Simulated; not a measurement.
# CaC2-type SrC2

**The experiment.** The Crystallography Open Database holds a cell as deposited of tetragonal SrC2 (space group I4/mmm), temperature not stated (2000): a, c = 4.114, 6.766 Å, 19.09 Å³/atom.

Computed with an electronic-structure code (plane waves, PAW, 420 eV cutoff): PBE, scalar-relativistic, no spin polarisation, 12×12×12 k-mesh, Gaussian smearing of 0.05 eV; PAW files: the program's generated set soft_2.

```cif
data_structure
_symmetry_space_group_name_H-M 'P 1'
_symmetry_Int_Tables_number 1
_cell_length_a 4.4808
_cell_length_b 4.4808
_cell_length_c 4.4808
_cell_angle_alpha 125.212
_cell_angle_beta 125.212
_cell_angle_gamma 81.186
_cell_volume 57.85
loop_
_atom_site_label
_atom_site_type_symbol
_atom_site_fract_x
_atom_site_fract_y
_atom_site_fract_z
_atom_site_occupancy
Sr1 Sr 0.00000 0.00000 0.00000 1
C1 C 0.40734 0.40734 0.00000 1
C2 C 0.59266 0.59266 0.00000 1
```

The start was a prototype's sites filled with these elements; the Crystallography Open Database holds the compound in this structure.

The geometry was relaxed with PBE and stays fixed; the gap of the first row includes a band path, the others are on their meshes. A negative pressure means that the level wants a smaller cell.

```json
{"level": "PBE", "k-mesh": "12×12×12", "gap (eV)": "1.70", "P (GPa)": "0.0", "rough cost (core-min)": "–"}
{"level": "PBE with spin–orbit coupling", "k-mesh": "12×12×12", "gap (eV)": "1.70", "P (GPa)": "0.0", "rough cost (core-min)": "1"}
{"level": "HSE06", "k-mesh": "6×6×6", "gap (eV)": "2.98", "P (GPa)": "-1.4", "rough cost (core-min)": "1.2"}
{"level": "r²SCAN", "k-mesh": "12×12×12, 500 eV", "gap (eV)": "2.02", "P (GPa)": "-1.1", "rough cost (core-min)": "0.4"}
{"level": "PBEsol", "k-mesh": "12×12×12", "gap (eV)": "1.58", "P (GPa)": "-2.0", "rough cost (core-min)": "0.16"}
```

Give the gap and the pressure for LDA (12×12×12).

Gap 1.54 eV, pressure -4.5 GPa; cost roughly 10 core-seconds.

**Why the levels differ.**

To first order a pressure P at this geometry moves the equilibrium volume by ΔV/V ≈ P/B0, with B0 = 47 GPa from PBE's equation of state: r²SCAN −1.11/46.5 = −2.4 %, about 18.8 Å³/atom; PBEsol −2.04/46.5 = −4.4 %, about 18.4 Å³/atom; LDA −4.47/46.5 = −9.6 %, about 17.4 Å³/atom; HSE06 −1.39/46.5 = −3.0 %, about 18.7 Å³/atom (from 19.28). These are estimates, not relaxations, and those over 6 % overshoot where the cell shrinks, since it stiffens.

The database's cell has 19.09 Å³/atom; among these estimates PBE comes closest, with r²SCAN about as close.

The pressures rise from LDA over PBEsol to PBE. The gradient terms favour an uneven density and so weaken the binding; PBEsol's are smaller than PBE's, and LDA has none.

Spin–orbit coupling leaves the gap on the mesh nearly as it is, so the states at the edges carry little orbital momentum on heavy atoms, or both edges shift alike.

HSE06 widens the gap from 1.70 to 2.98 eV (meshes differ): its quarter of short-range exact exchange removes part of the self-interaction that holds occupied states too high in PBE.

**Against experiment.** PBE gives 4.123, 6.805 Å and 19.28 Å³/atom, +1.0 % in volume (+0.3 % in length) from the database's cell. PBE usually overestimates volumes by a few per cent. The static lattice also lacks zero-point motion and thermal expansion, roughly 1.4 to 3.5 % in volume at 300 K (room temperature assumed) by Grüneisen's rule, γ·3k_BT/(B0·V0) with γ of 1 to 2.5, so its own overestimate is larger than the figure.

Kohn–Sham gaps of semilocal functionals lie under measured ones, often by a third or more.

The hybrid's mesh is coarser. The hybrid's pressure is less tightly converged. Pressures are a third of the stress tensor's trace; costs are rough, on shared cores (AMD EPYC 7R43 64-Core Processor (Zen 3)).

The numbers describe SrC2 as a semiconductor at every level, as expected for an acetylide salt. Strontium gives up its two valence electrons to each C2 unit, and the resulting dianion, isoelectronic with N2, has filled bonding π and σ levels below empty π* levels. The gap therefore probably separates carbon-based valence states from a conduction edge of C2 π* character, with some admixture of Sr d states.

The same picture explains the shape of the cell: the dumbbells all lie along c and stretch the rock-salt-like packing in that direction. The small excess of PBE over the deposited cell is also larger along c than along a. This may reflect the functional's description of the dumbbells and their end-on contacts with strontium, or thermal tilting of the dumbbells in the measured crystal, which shortens their average projection on the axis.

The calculation doesn't show whether this ordered arrangement is favoured over other acetylide packings, which differ mainly in how the dumbbells are oriented.
